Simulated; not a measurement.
The calculation used an electronic-structure code, DFT PBE, scalar-relativistic, plane waves, PAW. All cells share a 420 eV cutoff and Γ-centred k meshes spaced about 0.3 Å⁻¹ or finer (0.25 for metals, 2π included). No spin polarisation.

Temperature and zero-point effects are left out.

Compare these two cells of Al₂GaP₃, each relaxed at this level.

A. Space group Imm2 (No. 44), orthorhombic, a = 3.896 Å, b = 11.684 Å, c = 5.506 Å. Al is surrounded by 4 P at 2.38 Å; Ga is surrounded by 4 P at 2.39 Å; P on a site of symmetry mm2 is surrounded by 2 Al at 2.38 Å and 2 Ga at 2.39 Å; P on a site of symmetry m has 3 Al at 2.38 Å and 1 Ga at 2.39 Å.

B. Space group P3m1 (No. 156), trigonal, a = 3.895 Å, c = 9.538 Å. Al on its first site has 4 P at 2.38–2.39 Å; Al on its second site is surrounded by 4 P at 2.38 Å; around Ga lie 4 P at 2.39 Å; P on its first site is surrounded by 3 Al at 2.38 Å and 1 Ga at 2.39 Å; P on its second site has 1 Al at 2.38 Å and 3 Ga at 2.39 Å; 1 more site not described.

Task: Which placement of the atoms is lower in energy, and by how much?

Result: They are level within the accuracy (1 meV/atom apart, with B the lower in these runs). The two share one framework of sites and differ in which element sits where. A has Al and Ga ordered on zinc blende sites, space group Imm2 (No. 44), 20.9 Å³/atom and a gap of 1.65 eV on its mesh; B has Al and Ga ordered on zinc blende sites, space group P3m1 (No. 156), 20.9 Å³/atom and a gap of 1.61 eV. Counting P atoms around Al and Ga (those within 1.25 times the shortest such distance or 1.15 times the sum of covalent radii), A and B both have Al 4, Ga 4. Both come from trial cells of a structure search.

Kohn–Sham gaps at this level usually fall short of measured ones. With atoms moved at random, B came back. A had no clear such test and can be a saddle point.

Run times: of two of the runs behind this (PBE cell relaxation; inputs of 6 atoms), the shorter took 33 s of wall time and the longer 54 s, on 1 to 4 threads of AMD EPYC 9R45 (Zen 5) or Intel Xeon at 2.3 GHz. Launch command of the longer: `dft run input.yaml --threads 4 --pin off --max-ram 9216MiB --backend cpu --events-out ev --progress --plain --runs-dir out`. The hosts were shared with other jobs. The program was a development build.
